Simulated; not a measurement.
# CsCl-type YTe

The computed numbers are results of r²SCAN, scalar-relativistic (no spin polarisation) in a plane-wave PAW code at 500 eV, 10×10×10 k-mesh, Gaussian smearing of 0.05 eV. The datasets are the program's generated set soft_2.

```cif
data_structure
_symmetry_space_group_name_H-M 'Pm-3m'
_symmetry_Int_Tables_number 221
_cell_length_a 3.7860
_cell_length_b 3.7860
_cell_length_c 3.7860
_cell_angle_alpha 90.000
_cell_angle_beta 90.000
_cell_angle_gamma 90.000
_cell_volume 54.27
loop_
_atom_site_label
_atom_site_type_symbol
_atom_site_symmetry_multiplicity
_atom_site_Wyckoff_symbol
_atom_site_fract_x
_atom_site_fract_y
_atom_site_fract_z
_atom_site_occupancy
Y1 Y 1 a 0.00000 0.00000 0.00000 1
Te1 Te 1 b 0.50000 0.50000 0.50000 1
```

The start was a prototype's sites filled with these elements. The Crystallography Open Database lists the compound in space group Fm-3m (rock salt), so this is a trial structure.

The cell above was scaled in volume, its shape and atoms being fixed by the lattice's symmetry. Energies are counted from the cell above.

The cell is relaxed to zero pressure at this level.

```json
{"V (Å³/atom)": "26.048", "ΔE (meV/atom)": "9.78", "P from the stress (GPa)": "3.01"}
{"V (Å³/atom)": "26.591", "ΔE (meV/atom)": "2.35", "P from the stress (GPa)": "1.43"}
{"V (Å³/atom)": "27.134", "ΔE (meV/atom)": "0.00", "P from the stress (GPa)": "0.00"}
{"V (Å³/atom)": "27.676", "ΔE (meV/atom)": "2.24", "P from the stress (GPa)": "-1.29"}
{"V (Å³/atom)": "28.219", "ΔE (meV/atom)": "8.64", "P from the stress (GPa)": "-2.45"}
{"V (Å³/atom)": "29.033", "ΔE (meV/atom)": "25.14", "P from the stress (GPa)": "-3.99"}
```

Q: Do the energies and the pressures agree? Compare −ΔE/ΔV between neighbouring points (1 meV/Å³ = 0.1602 GPa) with the mean of their pressures.

A: 
| interval (Å³/atom) | −ΔE/ΔV (GPa) | mean P (GPa) |
| --- | --- | --- |
| 26.05 to 26.59 | 2.2 | 2.2 |
| 26.59 to 27.13 | 0.7 | 0.7 |
| 27.13 to 27.68 | -0.7 | -0.6 |
| 27.68 to 28.22 | -1.9 | -1.9 |
| 28.22 to 29.03 | -3.2 | -3.2 |
They differ by 0.03 GPa at most.

Q: What do the two routes give for V0, B0 and B0′?

A: A third-order Birch–Murnaghan fit of the energies: V0 = 27.13 Å³/atom, B0 = 68 GPa, B0′ = 4.1. A polynomial of P in ln V, with B = −dP/d ln V at P = 0: V0 = 27.13 Å³/atom, B0 = 68 GPa, B0′ = 4.1.

B0·V0 = 67.8 GPa × 27.13 Å³ = 11.47 eV/atom sets the scale: near the minimum ΔE ≈ ½ B0 V0 x², with x = V/V0 − 1, and a pressure of 0.7 GPa squeezes the volume by about 1 %. At the ends of the curve: x = −4.0 % predicts 9.1 meV/atom and the run gives 9.8; x = +7.0 % predicts 28.2 meV/atom and the run gives 25.1. The curve is steeper than the parabola on the compressed side and flatter on the expanded side: the bulk modulus rises with pressure.

No spin–orbit coupling, a notable omission for heavy elements. The cell is a metal with an odd number of electrons, and spin polarisation wasn't tried.

Run times: 6 of the runs behind this (r2SCAN single point; inputs of 2 atoms) took 3.5 to 16 s of wall time each (median 3.8 s), on 2 threads of Arm Neoverse V2. Launch command: `dft run input.yaml --threads 2 --pin off --max-ram 2662MiB --backend cpu --events-out ev --progress --plain --runs-dir out`. The hosts were shared, and the program was a development build.
